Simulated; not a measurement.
Computed with an electronic-structure code, DFT PBE, scalar-relativistic, plane waves, PAW. Settings: cutoff 420 eV, Γ-centred meshes spaced at most about 0.3 Å⁻¹, and about 0.25 Å⁻¹ or finer for metals (2π included), Gaussian smearing. No spin polarisation.

The zero of energy is the elements' standard structures at the same level (Cl₂ as a molecule); no fitted shifts are applied.

Temperature and zero-point effects are left out. Only the structures computed here compete, so a lower one can exist. No dispersion correction is applied, so the spacing and binding between layers, chains or molecules are poorly described. Spin–orbit coupling, which can matter for W, is left out. An odd number of electrons in the primitive cell allows no gap without spin; a larger cell or a magnetic state could open one. The cell is a metal run without spin; a magnetic state may lie lower.

A search for W₂Cl₃ gave 5 distinct relaxed structures. Coordination counts Cl atoms around W (those within 1.25 times the shortest such distance or 1.15 times the sum of covalent radii; a plus sign parts nearer from farther groups). Cells relaxed within their symmetry can be saddle points.

Q: Which structure of W₂Cl₃ came out lowest?

A: The one with space group P-3m1 (No. 164), reached from: a cell proposed by chemical analogy. It has a = 3.141 Å, c = 11.734 Å, 20.0 Å³/atom, no gap on the mesh. W has 3 Cl at 2.53 Å and 3 W at 2.64 Å; Cl on a site of symmetry 3m has 3 W at 2.53 Å, 6 Cl at 3.14 Å and 3 Cl at 3.63 Å; Cl on a site of symmetry -3m has 6 Cl at 3.14 Å and 6 Cl at 3.63 Å (long contacts). Its energy over the elements is −0.14 eV/atom. A negative formation energy is needed for stability but isn't enough: competing phases decide. An observed structure of this formula, if there is one, may be missing.

```yaml
crystal:
  lattice:
    - [3.14068, 0.00000, 0.00000]
    - [-1.57034, 2.71991, 0.00000]
    - [0.00000, 0.00000, 11.73420]
  atoms:
    - { symbol: W, position: [0.33333, 0.66667, 0.58159] }
    - { symbol: W, position: [0.66667, 0.33333, 0.41841] }
    - { symbol: Cl, position: [0.66667, 0.33333, 0.73226] }
    - { symbol: Cl, position: [0.33333, 0.66667, 0.26774] }
    - { symbol: Cl, position: [0.00000, 0.00000, 0.00000] }
```

Q: How much higher is the P-3m1 structure with 22.4 Å³/atom and coordination W 3+3 (reached from: A-type sesquioxide type (P-3m1))?

A: 0.76 eV/atom. It has no gap on its mesh.

Q: How much higher is the Pn-3m structure with 18.8 Å³/atom and coordination W 6 (reached from: Mg3P2 type (Pn-3m))?

A: 1.12 eV/atom. It has no gap on its mesh.

Some types were kept out of the candidates beforehand, so the set may lack a known form.
